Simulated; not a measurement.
**CaSi, a known structure type with other elements, at an estimated volume**

```yaml
crystal:
  lattice:
    - [4.66709, 0.00000, 0.00000]
    - [2.33355, -5.48669, 0.00000]
    - [0.00000, 0.00000, -4.08700]
  atoms:
    - { symbol: Si, position: [0.42500, 0.15000, 0.75000] }
    - { symbol: Si, position: [0.57500, 0.85000, 0.25000] }
    - { symbol: Ca, position: [0.13200, 0.73600, 0.75000] }
    - { symbol: Ca, position: [0.86800, 0.26400, 0.25000] }
```

Method: PBE, no spin polarisation; PAW, plane waves to 420 eV, 8×8×8 Γ-centred mesh, fermi-dirac occupations (width 0.1073 eV), atoms fixed.

(1) What happens at the Fermi level?

(2) Is it stable against the elements?

(3) Where is the largest force?

(4) What does the stress say?

(5) How is the charge shared?

Origin: a known structure type with other elements, at an estimated volume, so it need not be a known compound.

Answers

(1) It is a metal, with about 1.4 states/eV a cell as the mean within 0.25 eV of the Fermi level.

(2) -0.49 eV an atom against the elements' usual phases (free molecules for gases, crystals otherwise, with no correction for O₂ or N₂), so it is bound against them; other compounds may still compete. Relaxing would lower it.

(3) The largest is on Si1 (and as large on other atoms): 0.69 eV/Å, components (0.00, 0.69, 0.00). It makes 51° with the line to a nearest neighbour, Si2 at 2.62 Å.

(4) The pressure is -4.3 GPa (compression positive), so with the atoms held at these fractions the cell would first shrink. The principal stresses -5.3, -4.0, -3.6 GPa differ, so its shape would change too.

(5) Bader charges in e: Ca +1.30, Si -1.30. In the mean Ca gives up most and Si takes most.

Run time: the run behind this (4 atoms in its input) needed 38 s (wall time) on one thread (processor not recorded). The program was a development build.
